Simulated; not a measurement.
Level of theory: DFT PBE, scalar-relativistic, plane waves, PAW. Several structures of HfBrF₃ were relaxed, and the powder pattern of one of them was computed from 10° to 70° in 2θ (λ = 1.5406 Å; lines under 1 % are left out).

Cu Kα1 powder pattern (kinematic, no thermal factors).
2θ (°) (relative intensity): 21.03 (27), 29.91 (100), 36.85 (1), 42.81 (33), 48.17 (13), 53.10 (42), 62.15 (21), 66.39 (6)

Question: Which structure gives it?
1.

```
Hf Br F
1.0
     3.84505    0.00000    0.00000
     0.00000    3.84505    0.00000
     0.00000    0.00000    5.54811
Hf Br F
1 1 3
Cartesian
  1.9225 1.9225 3.5496
  0.0000 0.0000 4.8281
  1.9225 1.9225 5.4736
  1.9225 0.0000 2.5738
  0.0000 1.9225 2.5738
```

2.

```
Hf Br F
1.0
     3.09686    1.78797    2.21884
    -3.09686    1.78797    2.21884
     0.00000   -3.57594    2.21884
Hf Br F
1 1 3
Direct
  0.16989 0.16989 0.16989
  0.78353 0.78353 0.78353
  0.26635 0.70559 0.26635
  0.26635 0.26635 0.70559
  0.70559 0.26635 0.26635
```

3.

```
Hf Br F
1.0
     4.22093    0.00000    0.00000
     0.00000    4.22093    0.00000
     0.00000    0.00000    4.22093
Hf Br F
1 1 3
Direct
  0.00000 0.00000 0.00000
  0.50000 0.50000 0.50000
  0.00000 0.00000 0.50000
  0.00000 0.50000 0.00000
  0.50000 0.00000 0.00000
```

Answer: 3. Its strongest line, at 2θ = 29.91°, has d = λ/(2 sin θ) = 2.985 Å and is the (1 1 0) reflection of the conventional Pm-3m cell with a = 4.221 Å. The others have their strongest lines at 16.0° (1); 28.8° (2).

The cells needn't be stable.
